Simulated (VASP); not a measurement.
Set up this calculation in VASP 6.6.1, as the native input.

| Property | Result |
| --- | --- |
| Task | single point |
| Functional | r2SCAN0 |
| Potentials or basis | VASP PAW PBE potentials, release 64 (F, C) |
| Cutoff | 520 eV |
| k mesh | 1 × 1 × 1 |
| Occupations | gaussian, width 0.01 eV |
| Spin | no spin polarisation |
| Grid for exact exchange (PRECFOCK) | Fast |
| Exchange at q = 0 | truncated |
| Further INCAR settings | ALGO = Normal; EDIFF = 1e-06; NBANDS = 24 |

Molecule: F4C, in a box.

```xyz
5
Lattice="12.0000 0.0000 0.0000 0.0000 11.0000 0.0000 0.0000 0.0000 11.0000" Properties=species:S:1:pos:R:3 pbc="T T T"
F     5.0092    5.3378    6.5118
F     7.0168    4.8112    5.9425
F     5.3953    4.5265    4.5561
F     6.0559    6.5155    5.0456
C     5.8693    5.2978    5.5140
```

These files were run (other wordings do the same):

POSCAR

```
CF4
1.0
   12.0000000000      0.0000000000      0.0000000000
    0.0000000000     11.0000000000      0.0000000000
    0.0000000000      0.0000000000     11.0000000000
F C
4 1
Direct
    0.4174333300      0.4852545500      0.5919863600
    0.5847333300      0.4373818200      0.5402227300
    0.4496083300      0.4115000000      0.4141954500
    0.5046583300      0.5923181800      0.4586954500
    0.4891083300      0.4816181800      0.5012772700
```

INCAR.step1

```
SYSTEM = CF4
PREC = Accurate
ENCUT = 520
EDIFF = 1E-5
ISMEAR = 0
SIGMA = 0.01
LREAL = .FALSE.
LASPH = .TRUE.
NELM = 60
ALGO = Normal
ISIF = 2
LWAVE = .TRUE.
LCHARG = .FALSE.
NBANDS = 24
GGA = PE
```

INCAR.step2

```
SYSTEM = CF4
PREC = Accurate
ENCUT = 520
EDIFF = 1E-6
ISMEAR = 0
SIGMA = 0.01
LREAL = .FALSE.
LASPH = .TRUE.
NELM = 60
ALGO = Normal
ISIF = 2
LWAVE = .FALSE.
LCHARG = .FALSE.
METAGGA = R2SCAN
LHFCALC = .TRUE.
AEXX = 0.25
LMIXTAU = .TRUE.
PRECFOCK = Fast
HFRCUT = -1
NBANDS = 24
ISTART = 1
```

KPOINTS

```
Automatic mesh
0
G
  1 1 1
  0 0 0
```

Potentials or basis: VASP PAW PBE potentials, release 64 (F, C).

Command:

```console
$ cat potpaw_PBE.64/F/POTCAR potpaw_PBE.64/C/POTCAR > POTCAR
$ cp INCAR.step1 INCAR
$ mpirun -np 1 vasp_gam > vasp.out
$ cp INCAR.step2 INCAR
$ mpirun -np 1 vasp_gam > vasp.out
```

It gave:

| Quantity | Value |
| --- | --- |
| Largest force | 0.175 eV/Å |
| Gap between the frontier levels | 12.98 eV |

Caveat: the PAW data sets were made with another functional, which shifts forces and pressure a little.

It took 7.6 min on 1 thread of Intel(R) Xeon(R) Platinum 8488C (Sapphire Rapids) (shared host), peak memory 1.3 GiB.
